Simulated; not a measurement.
WC-type LuP

Method: PBE, scalar-relativistic; no spin polarisation; PAW, 420 eV, 10×10×10 k-mesh, Gaussian smearing of 0.05 eV. The datasets are the program's generated set soft_2.

```
CELL_PARAMETERS angstrom
3.81941 0.00000 0.00000
-1.90971 3.30771 0.00000
0.00000 0.00000 3.47572
ATOMIC_POSITIONS crystal
Lu 0.00000 0.00000 0.00000
P 0.66667 0.33333 0.50000
```

This is a trial structure: such lanthanide and actinide compounds mostly take the rock-salt structure.

The cell has space group P-6m2 (read at 0.01 Å). In it the stress is 0.00, 0.00, 0.00, 0.00, 0.00, 0.00 GPa and the largest force component 0.000 eV/Å. Each change below starts from this cell, without further relaxation. Stress is in GPa, positive in compression, in the order xx, yy, zz, yz, xz, xy; energies are counted from the cell above and are free energies with the smearing's entropy, which match forces and stress in a metal.

**Question.** What happens when atom 2 (P) is moved by 0.08 Å along z?

**Answer.** The energy changes by 8.2 meV per cell, and the force on it along the shift is -0.221 eV/Å (−F/u = 2.76 eV/Å²). Stress: 0.20, 0.20, 0.45, 0.00, 0.00, 0.00.
| atom | Fx (eV/Å) | Fy | Fz |
| --- | --- | --- | --- |
| Lu1 | 0.000 | 0.000 | 0.221 |
| P2 | 0.000 | 0.000 | -0.221 |
In a harmonic crystal the energy would rise by −½F·u = ½ × 2.76 × 0.08² eV = 8.8 meV, close to the run's value; the rest is anharmonic or numerical.

**Question.** What happens when atom 1 (Lu) is moved by 0.12 Å along y?

**Answer.** The energy changes by 27.9 meV per cell, and the force on it along the shift is -0.428 eV/Å (−F/u = 3.56 eV/Å²). Stress: 1.29, -1.16, 0.91, 0.00, 0.00, 0.00.
| atom | Fx (eV/Å) | Fy | Fz |
| --- | --- | --- | --- |
| Lu1 | 0.000 | -0.428 | 0.000 |
| P2 | 0.000 | 0.428 | 0.000 |
In a harmonic crystal the energy would rise by −½F·u = ½ × 3.56 × 0.12² eV = 25.7 meV, close to the run's value; the rest is anharmonic or numerical.

**Question.** What stress follows from an engineering strain of 2 % in xz, atoms carried along?

**Answer.** 0.04, 0.04, 0.02, 0.00, -0.41, 0.00 GPa; the energy changes by 1.1 meV per cell.
The change of the stress over the strain gives a clamped-atom stiffness of about 20 GPa for this component.
In a harmonic crystal the energy would rise by V(½Cε² − σ₀ε), with σ₀ the stress of the unstrained cell, = 1.1 meV, which matches.

**Question.** A single strain component, atoms carried along, gave the stress 0.08, 0.09, 0.07, -0.62, 0.00, 0.00. Which component, and about how large?

**Answer.** An engineering strain of 3 % in yz; the energy changes by 2.5 meV per cell.

**Question.** All atoms and the cell are disturbed at random:
```xyz
2
Lattice="3.8454 -0.0126 -0.0014 -1.9336 3.2840 -0.0012 -0.0013 -0.0020 3.5093" Properties=species:S:1:pos:R:3 pbc="T T T"
Lu    0.1284    0.0356    0.0222
P     1.7900    1.0497    1.7311
```
Give the energy change, the stress and the forces.

**Answer.** 178.1 meV per cell; stress 0.94, 0.69, 2.34, 0.37, 0.83, 2.76 GPa.
| atom | Fx (eV/Å) | Fy | Fz |
| --- | --- | --- | --- |
| Lu1 | -1.281 | -0.601 | -0.157 |
| P2 | 1.281 | 0.601 | 0.157 |

**Question.** All atoms and the cell are disturbed at random:
```xyz
2
Lattice="3.8353 0.0392 -0.0076 -1.8837 3.3291 0.0005 -0.0069 -0.0035 3.4904" Properties=species:S:1:pos:R:3 pbc="T T T"
Lu    0.0758    0.0038   -0.0549
P     1.8498    1.1303    1.7953
```
Give the energy change, the stress and the forces.

**Answer.** 61.7 meV per cell; stress -1.01, -1.68, 0.02, -0.17, -0.59, 0.40 GPa. The gap on the mesh goes from zero (metallic) to 0.06 eV (close to the smearing width).
| atom | Fx (eV/Å) | Fy | Fz |
| --- | --- | --- | --- |
| Lu1 | -0.584 | -0.172 | 0.293 |
| P2 | 0.584 | 0.172 | -0.293 |

These numbers lack spin–orbit coupling.

Timing: 7 timed runs behind this (PBE single point; inputs of 2 atoms) took 6.7 to 20 s of wall time each (median 14 s), on 2 threads of Arm Neoverse V2. Launch command: `dft run input.yaml --threads 2 --pin off --max-ram 2662MiB --backend cpu --events-out ev --progress --plain --runs-dir out`. The hosts were shared with other jobs. The program was a development build.
